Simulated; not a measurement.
Cu Kα1 powder pattern (kinematic, no thermal factors).
2θ (°) (relative intensity): 11.96 (19), 24.05 (11), 25.27 (12), 28.05 (58), 35.17 (100), 36.43 (22), 44.53 (70), 44.85 (7), 46.28 (4), 49.26 (6), 51.24 (8), 51.90 (2), 53.46 (9), 56.16 (8), 57.98 (23), 58.84 (32), 65.06 (2), 68.56 (12), 68.80 (12), 70.73 (1), 72.05 (8), 74.35 (3), 75.93 (20), 77.38 (3), 82.04 (11), 82.27 (2), 85.73 (7), 87.04 (2)

The pattern is computed from a structure relaxed with DFT PBE, scalar-relativistic, plane waves, PAW. No spin polarisation. Its elements are Mo, Se, Ti.

Give the structure.

TiMoSe3.
Space group P-6m2 (No. 187). a = 4.066 Å, b = 4.066 Å, c = 7.394 Å, α = 90.00°, β = 90.00°, γ = 120.00°
```
atom  site  symmetry       x       y       z
  Ti    1c      -6m2  0.3333  0.6667  0.0000
  Mo    1d      -6m2  0.3333  0.6667  0.5000
  Se    2i       3m. 0.6667  0.3333  0.1866
  Se    1b      -6m2  0.0000  0.0000  0.5000
```

A pattern alone doesn't exclude other cells with like lines; this is the one computed.

Another cell of TiMoSe3 relaxed alike, in P4mm, lies 123 meV/atom lower, so this cell isn't the stable form at this level.

It was reached by relaxing an invented guess, and it needn't be the stable form of this composition.

Wall times with 5 atoms in the input, where recorded: PBE single point, 79 s; PBE cell relaxation (2 runs), 41 s to 4.9 min each. They ran on one thread of AMD EPYC 9R45 (Zen 5). Each time covers all that its run computed. The hosts were shared, so the times are rough. The program was a development build.
